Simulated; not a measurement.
All numbers below come from DFT PBE, scalar-relativistic, plane waves, PAW. Settings: cutoff 420 eV, Γ-centred meshes spaced at most about 0.3 Å⁻¹, and about 0.25 Å⁻¹ or finer for metals (2π included), Gaussian smearing. No spin polarisation.

The zero of energy is the elements' standard structures at the same level; no fitted shifts are applied.

These are static total energies at zero pressure. Spin–orbit coupling, which can matter for Sb, is left out. The zero gap of In2SbAs P3m1, InAs F-43m, InSb F-43m may come from the functional, which often closes small gaps. The reference form of As is held partly by dispersion forces, which this level lacks.

The competitors are the elements and 9 reference phases of this chemical system (from databases or known types, among them In2Sb, In2SbAs, In3As, In3Sb, In5Sb3, InAs, InSb, InSb3), relaxed at the same level; other known phases may be missing.

Question: Find a crystal containing In, Sb and As that lies within 0.1 eV/atom of the hull of database phases or under it, and is metallic.

Answer: In2SbAs, space group P3m1 (No. 156), at -0.151 eV/atom against the elements, with no gap on its mesh. Around In on its first site lie 3 As at 2.74 Å and 1 Sb at 2.88 Å; In on its second site is surrounded by 1 As at 2.69 Å and 3 Sb at 2.82 Å; around Sb lie 4 In at 2.82–2.88 Å; As has 4 In at 2.69–2.74 Å.

```cif
data_structure
_symmetry_space_group_name_H-M 'P 1'
_symmetry_Int_Tables_number 1
_cell_length_a 4.5241
_cell_length_b 4.5241
_cell_length_c 7.4495
_cell_angle_alpha 90.000
_cell_angle_beta 90.000
_cell_angle_gamma 120.000
_cell_volume 132.05
loop_
_atom_site_label
_atom_site_type_symbol
_atom_site_fract_x
_atom_site_fract_y
_atom_site_fract_z
_atom_site_occupancy
In1 In 0.00000 0.00000 0.48670 1
In2 In 0.66667 0.33333 0.01521 1
Sb1 Sb 0.00000 0.00000 0.87307 1
As1 As 0.66667 0.33333 0.37601 1
```

The lowest competing mixture:

```tsv
phase	space group	source	share of atoms	ΔE_f (eV/atom)
InAs	F-43m (No. 216)	Materials Project	0.5000	-0.244
InSb	F-43m (No. 216)	COD	0.5000	-0.128
```

The candidate lies 35 meV/atom above it. The candidate matches no cell in the subsets of the Crystallography Open Database and the Materials Project at hand. That margin is within the range where metastable phases are often made. Whether it is a true minimum wasn't tested by phonons. The answer needn't be unique; the calculation gave this one.
